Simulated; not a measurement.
All numbers below come from DFT PBE, scalar-relativistic, plane waves, PAW. Several structures of Zn6O from a search were relaxed, and the powder pattern of one of them was computed from 10° to 70° in 2θ (λ = 1.5406 Å).

Cu Kα1 powder pattern (kinematic, no thermal factors).
2θ (°) (relative intensity): 18.12 (41), 22.07 (47), 25.74 (11), 34.16 (8), 36.29 (9), 36.72 (87), 40.85 (32), 41.24 (33), 43.26 (33), 45.02 (100), 51.02 (38), 52.58 (3), 52.91 (17), 56.08 (7), 57.40 (3), 58.01 (2), 63.92 (1), 68.93 (19)

Question: Which structure gives it?
A.

```cif
data_structure
_symmetry_space_group_name_H-M 'R-3:H'
_symmetry_Int_Tables_number 148
_cell_length_a 5.1122
_cell_length_b 5.1122
_cell_length_c 13.4017
_cell_angle_alpha 90.000
_cell_angle_beta 90.000
_cell_angle_gamma 120.000
_cell_volume 303.32
loop_
_atom_site_label
_atom_site_type_symbol
_atom_site_symmetry_multiplicity
_atom_site_Wyckoff_symbol
_atom_site_fract_x
_atom_site_fract_y
_atom_site_fract_z
_atom_site_occupancy
Zn1 Zn 18 f 0.36245 0.35473 0.08747 1
O1 O 3 a 0.00000 0.00000 0.00000 1
```

B.

```cif
data_structure
_symmetry_space_group_name_H-M 'I4/mmm'
_symmetry_Int_Tables_number 139
_cell_length_a 6.9164
_cell_length_b 6.9164
_cell_length_c 4.9473
_cell_angle_alpha 90.000
_cell_angle_beta 90.000
_cell_angle_gamma 90.000
_cell_volume 236.67
loop_
_atom_site_label
_atom_site_type_symbol
_atom_site_symmetry_multiplicity
_atom_site_Wyckoff_symbol
_atom_site_fract_x
_atom_site_fract_y
_atom_site_fract_z
_atom_site_occupancy
Zn1 Zn 4 d 0.00000 0.50000 0.25000 1
Zn2 Zn 8 h 0.70503 0.70503 0.00000 1
O1 O 2 b 0.00000 0.00000 0.50000 1
```

C.

```cif
data_structure
_symmetry_space_group_name_H-M 'P-3m1'
_symmetry_Int_Tables_number 164
_cell_length_a 2.9423
_cell_length_b 2.9423
_cell_length_c 13.0999
_cell_angle_alpha 90.000
_cell_angle_beta 90.000
_cell_angle_gamma 120.000
_cell_volume 98.21
loop_
_atom_site_label
_atom_site_type_symbol
_atom_site_symmetry_multiplicity
_atom_site_Wyckoff_symbol
_atom_site_fract_x
_atom_site_fract_y
_atom_site_fract_z
_atom_site_occupancy
Zn1 Zn 2 d 0.33333 0.66667 0.41895 1
Zn2 Zn 2 d 0.66667 0.33333 0.89804 1
Zn3 Zn 2 d 0.66667 0.33333 0.25939 1
O1 O 1 a 0.00000 0.00000 0.00000 1
```

Answer: B. Its strongest line, at 2θ = 45.02°, has d = λ/(2 sin θ) = 2.012 Å and is the (2 0 2) reflection of the conventional I4/mmm cell with a = 6.916 Å, c = 4.947 Å. The others have their strongest lines at 40.6° (R-3); 41.0° (P-3m1). In energy it lies 66 meV/atom above the lowest of those shown.

These are computed cells and needn't be stable.

Run times: 3 of the runs behind this (PBE cell relaxation; inputs of 7 atoms) took 57 s to 3.3 min of wall time each, on one thread of Arm Neoverse V2. Launch command: `dft run input.yaml --threads 1 --pin off --max-ram 2560MiB --backend cpu --events-out ev --progress --plain --runs-dir out`. The hosts were shared with other jobs. The program was a development build.
